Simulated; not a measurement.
An ordered 4-atom cell of AlInAs2 on the zincblende lattice was relaxed with r2SCAN, strained in 2 ways (changes of length per length), its atoms relaxed again with r2SCAN, and run with HSE06. All values are calculated for a non-magnetic cell, which may be hypothetical.

Uniaxial -4.68 % along z, other directions held. Input:
```yaml
crystal:
  lattice:
    - [4.1607941859, 0.0, 0.0]
    - [0.0, 4.1607941859, 0.0]
    - [0.0, 0.0, 5.6137156757]
  atoms:
    - { symbol: Al, position: [0.0, 0.0, 0.0] }
    - { symbol: As, position: [0.0, 0.5, 0.2268503043] }
    - { symbol: In, position: [0.5, 0.5, 0.5] }
    - { symbol: As, position: [0.5, 0.0, 0.7731496957] }
kpoints:
  mp_grid: { grid: [4, 4, 4] }
  band_path:
    path:
      - [0.0, 0.0, 0.0]
      - [0.0, 0.5, 0.0]
      - [0.5, 0.5, 0.0]
      - [0.0, 0.0, 0.5]
      - [0.0, 0.5, 0.5]
      - [0.5, 0.5, 0.5]
    npoints: 1
hamiltonian:
  xc: hse06
scf:
  occupations: { method: fixed }
  n_extra_bands: 5
output:
  forces: true
  stress: true
  eigenvalues: true
```

Main results, then levels in eV from the Fermi energy at the points of the path (names of the unstrained zone, bands numbered from 0):
```
Crystal: 4 atoms, lattice volume = 97.186 Å³
Basis set: ecut = 420 eV, 1883 PW (Γ)
Symmetry: 8 space group operations
Space group: P-4m2 (ITA 115)
k-points: 18 of 64 (time reversal used)
Free energy (F): -15855.810732 eV
Fermi energy:    7.178567 eV
--- Forces (eV/Å), atoms counted from 1 ---
  atom   1  Al      0.00000      0.00000      0.00000
  atom   2  As      0.00000      0.00000      0.01711
  atom   3  In      0.00000      0.00000      0.00000
  atom   4  As      0.00000      0.00000    -0.01711
--- Stress (GPa, compression-positive) ---
        3.070591       0.000000       0.000000
        0.000000       3.070591       0.000000
        0.000000       0.000000       4.440508
  P = ⅓ Tr σ = 3.5272 GPa (35.272 kbar)
```
```tsv
point	band_18	band_19	band_20	band_21	band_22	band_23	band_24	band_25
Γ	-2.861	-2.861	-0.162	0.000	0.000	1.878	2.284	2.538
X	-5.095	-3.171	-2.865	-1.719	-0.953	3.222	4.168	6.071
M	-6.350	-2.595	-2.400	-2.400	-2.170	2.151	2.151	2.412
Z	-3.061	-2.145	-2.145	-1.316	-1.316	2.709	3.013	3.998
R	-6.218	-1.677	-0.928	-0.787	-0.698	2.216	2.416	5.203
A	-5.886	-3.633	-3.297	-3.192	-3.192	5.469	5.469	6.138
```

HSE06 gives a direct gap of 1.88 eV at Γ. With the atoms held, the mean pressure is +3.5 GPa (compression positive). (The program warns that its thresholds are loose for a hybrid's stress.)

Biaxial +1.26 % in x and y, z held. These blocks change:
```yaml
crystal:
  lattice:
    - [4.2132201927, 0.0, 0.0]
    - [0.0, 4.2132201927, 0.0]
    - [0.0, 0.0, 5.88933663]
  atoms:
    - { symbol: Al, position: [0.0, 0.0, 0.0] }
    - { symbol: As, position: [0.0, 0.5, 0.2285316911] }
    - { symbol: In, position: [0.5, 0.5, 0.5] }
    - { symbol: As, position: [0.5, 0.0, 0.7714683089] }
```

```
Crystal: 4 atoms, lattice volume = 104.543 Å³
Basis set: ecut = 420 eV, 1991 PW (Γ)
Symmetry: 8 space group operations
Space group: P-4m2 (ITA 115)
k-points: 18 of 64 (time reversal used)
Free energy (F): -15855.861983 eV
Fermi energy:    6.343713 eV
--- Forces (eV/Å), atoms counted from 1 ---
  atom   1  Al      0.00000      0.00000      0.00000
  atom   2  As      0.00000      0.00000      0.02183
  atom   3  In      0.00000      0.00000      0.00000
  atom   4  As      0.00000      0.00000    -0.02183
--- Stress (GPa, compression-positive) ---
       -1.543516       0.000000       0.000000
        0.000000      -1.543516       0.000000
        0.000000       0.000000      -1.448620
  P = ⅓ Tr σ = -1.5119 GPa (-15.119 kbar)
```
```tsv
point	band_18	band_19	band_20	band_21	band_22	band_23	band_24	band_25
Γ	-2.527	-2.527	-0.200	0.000	0.000	1.330	2.331	2.701
X	-4.988	-3.060	-2.770	-1.495	-0.767	3.248	4.022	5.801
M	-6.004	-2.519	-2.315	-2.315	-2.120	2.148	2.148	2.244
Z	-3.223	-1.900	-1.900	-1.143	-1.143	2.774	3.135	3.741
R	-5.908	-1.464	-0.997	-0.831	-0.649	1.907	2.206	5.087
A	-5.649	-3.313	-3.089	-2.931	-2.931	5.131	5.131	5.438
```

With HSE06 the gap is 1.33 eV and direct, at Γ. The mean pressure at these positions is -1.5 GPa, compression counted positive. The stress of a hybrid is loosely converged here.

No spin-orbit coupling is included; it can move band edges with weight on the heavy atoms by tenths of an eV.

The meshes of the hybrids are coarse, so their gaps aren't converged to the digits shown.

Of two timed runs behind this (HSE06 single point; inputs of 4 atoms), the shorter needed 60 s of wall time and the longer 64 s, on 4 threads (processor not recorded). The program was a development build.
